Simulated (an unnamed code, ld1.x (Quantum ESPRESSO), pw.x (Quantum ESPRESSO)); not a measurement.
# pw.x on fcc Au: one setting changed

Potential: PAW, ld1.x (Quantum ESPRESSO) 7.5, PBE; core [Kr] 4d10 4f14, reference 5s2 5p6 5d10 6s1 6p0; waves: 5s (bound): rcut 1.20, rcutus 1.35 bohr; 6s (bound): rcut 1.20, rcutus 1.35 bohr; 5p (bound): rcut 1.70, rcutus 2.35 bohr; 6p (bound, empty): rcut 1.70, rcutus 2.35 bohr; 5d (bound): rcut 1.85, rcutus 2.35 bohr; 5d channel at -0.05 Ry: rcut 1.85, rcutus 2.35 bohr; local part: all-electron potential smoothed inside 1.75 bohr (lloc = -2); core correction: Bessel-smoothed model core, default radius (core density twice the valence density); augmentation: PSQ, inside the norm-conserving radii.

The reference run (k-mesh 14³, cutoffs 70/560 Ry, Fermi–Dirac 0.01 Ry, mixing_beta 0.4, conv_thr 1e-9, no spin) gives 0.01 GPa at 18.157 Å³/atom, where all-electron LAPW gives -1.41 GPa. This run, with its own iteration cap, changes ecutrho/ecutwfc to 2.

```
&control
  calculation='scf', prefix='x', pseudo_dir='./', outdir='./tmp', tstress=.true., disk_io='none'
/
&system
  ibrav=0, nat=1, ntyp=1, ecutwfc=70, ecutrho=140, nbnd=18,
  occupations='smearing', smearing='fd', degauss=0.01
/
&electrons
  conv_thr=1e-09, mixing_beta=0.4, electron_maxstep=70
/
ATOMIC_SPECIES
Au 1.0 Au.UPF
CELL_PARAMETERS angstrom
  0.00000000 2.08611398 2.08611398
  2.08611398 0.00000000 2.08611398
  2.08611398 2.08611398 0.00000000
ATOMIC_POSITIONS crystal
Au 0.0000 0.0000 0.0000
K_POINTS automatic
14 14 14 0 0 0
```

```bash
pw.x < Au.scf.in > Au.scf.out
```

Q: How does the run end?

A: It converges in 8 iterations; the free energy moves by -901.1 meV/atom and the pressure by +91.82 GPa. Below 4 the density is truncated and F is no longer variational, so a small shift in one case is no licence.

```
Message from routine set_cutoff:
     ecutrho < 4*ecutwfc, are you sure?
     Message from routine setup:
     using ibrav=0 with symmetry is DISCOURAGED, use correct ibrav instead
     lattice parameter (alat)  =       5.5751  a.u.
     unit-cell volume          =     122.5295 (a.u.)^3
     number of electrons       =        19.00
     number of Kohn-Sham states=           18
     kinetic-energy cutoff     =      70.0000  Ry
     charge density cutoff     =     140.0000  Ry
     scf convergence threshold =      1.0E-09
     Exchange-correlation= SLA  PW   PBX  PBC
     number of k points=   104  Fermi-Dirac smearing, width (Ry)=  0.0100
     iteration #  1     ecut=    70.00 Ry     beta= 0.40
     total energy              =    -962.73156090 Ry
     estimated scf accuracy    <       0.04916748 Ry
     iteration #  2     ecut=    70.00 Ry     beta= 0.40
     total energy              =    -962.74011423 Ry
     estimated scf accuracy    <       0.00191034 Ry
     iteration #  3     ecut=    70.00 Ry     beta= 0.40
     total energy              =    -962.74024340 Ry
     estimated scf accuracy    <       0.00076561 Ry
     iteration #  4     ecut=    70.00 Ry     beta= 0.40
     total energy              =    -962.74026443 Ry
     estimated scf accuracy    <       0.00003141 Ry
     iteration #  5     ecut=    70.00 Ry     beta= 0.40
     total energy              =    -962.74027013 Ry
     estimated scf accuracy    <       0.00000058 Ry
     iteration #  6     ecut=    70.00 Ry     beta= 0.40
     total energy              =    -962.74027036 Ry
     estimated scf accuracy    <       0.00000009 Ry
     iteration #  7     ecut=    70.00 Ry     beta= 0.40
     total energy              =    -962.74027036 Ry
     estimated scf accuracy    <          2.7E-09 Ry
     iteration #  8     ecut=    70.00 Ry     beta= 0.40
     the Fermi energy is    18.9638 ev
!    total energy              =    -962.74027037 Ry
     estimated scf accuracy    <          5.9E-10 Ry
     smearing contrib. (-TS)   =      -0.00146893 Ry
     The total energy is F=E-TS. E is the sum of the following terms:
     one-electron contribution =     -82.53337414 Ry
     hartree contribution      =      56.41262825 Ry
     xc contribution           =    -181.58000932 Ry
     ewald contribution        =    -209.92616944 Ry
     one-center paw contrib.   =    -545.11187678 Ry
     convergence has been achieved in   8 iterations
          total   stress  (Ry/bohr**3)                   (kbar)     P=      918.20
     Message from routine punch:
     Nothing written, as per user request (disk_io='none')
```

The run took about 17 s on one core of a shared host (Intel(R) Xeon(R) Platinum 8488C, 192 threads, 744 GiB, load 42).
